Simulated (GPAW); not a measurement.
**CuO: band structure with PBEsol+U**

Crystal: CuO.

```
CELL_PARAMETERS angstrom
3.17953 0.00000 0.00000
-1.58977 2.75356 0.00000
0.00000 0.00000 4.43149
ATOMIC_POSITIONS crystal
Cu 0.00000 0.00000 0.00000
Cu 0.00000 0.00000 0.50000
O 0.33333 0.66667 0.25000
O 0.66667 0.33333 0.75000
```

Measurements of this composition are mostly on another form, of space group No. 15.

| Item | Value |
| --- | --- |
| Program | GPAW 26.7.0 |
| Task | band structure |
| Functional | PBEsol |
| Potentials or basis | PAW data sets generated in the run's folder for this functional |
| Cutoff | 800 eV |
| Basis | pw |
| k mesh | 7 × 7 × 5 |
| Occupations | fermi-dirac, width 0.05 eV |
| Spin | no spin polarisation |
| Hubbard terms | Cu d U = 5 eV |
| Maxiter | 150 |
| Band path | GMKGALHA,LM,KH |
| Band points | 100 |

```yaml
Pressure: -3.2 GPa
Band_gap_along_the_path: none (metal or under the smearing width)
```

Stress tensor (GPa, compression positive):
```
-17.79   0.00   0.00
  0.00 -17.79   0.00
  0.00   0.00  25.85
```

Levels at the corners of the path, in eV from the Fermi level:
| point | band 13 | band 14 | band 15 | band 16 | band 17 | band 18 | band 19 | band 20 |
| --- | --- | --- | --- | --- | --- | --- | --- | --- |
| Γ | -2.04 | -2.03 | -1.20 | -0.66 | 0.60 | 0.60 | 2.03 | 5.71 |
| M | -2.42 | -2.19 | -2.03 | -1.86 | 0.28 | 0.54 | 7.25 | 7.37 |
| K | -2.36 | -1.87 | -1.17 | -1.17 | -0.84 | -0.84 | 7.90 | 9.91 |
| Γ | -2.04 | -2.03 | -1.20 | -0.66 | 0.60 | 0.60 | 2.03 | 5.71 |
| A | -2.55 | -2.55 | -0.13 | -0.13 | -0.13 | -0.13 | 4.75 | 4.75 |
| L | -2.53 | -2.53 | -0.60 | -0.60 | -0.55 | -0.55 | 6.59 | 6.59 |
| H | -2.16 | -2.16 | -2.09 | -2.09 | 0.51 | 0.51 | 7.93 | 7.93 |
| A | -2.55 | -2.55 | -0.13 | -0.13 | -0.13 | -0.13 | 4.75 | 4.75 |
| L | -2.53 | -2.53 | -0.60 | -0.60 | -0.55 | -0.55 | 6.59 | 6.59 |
| M | -2.42 | -2.19 | -2.03 | -1.86 | 0.28 | 0.54 | 7.25 | 7.37 |
| K | -2.36 | -1.87 | -1.17 | -1.17 | -0.84 | -0.84 | 7.90 | 9.91 |
| H | -2.16 | -2.16 | -2.09 | -2.09 | 0.51 | 0.51 | 7.93 | 7.93 |

Run time: 2.4 min on 1 thread of Arm Neoverse V1, with other jobs on the host, peak memory 0.42 GiB.

Caveat: with this Cu data set, volumes or pressures lay over 1.5 % or 2 GPa off other programs in two to four cells of ten; the run has no spin polarisation; U without spin polarisation on a metal has little footing.
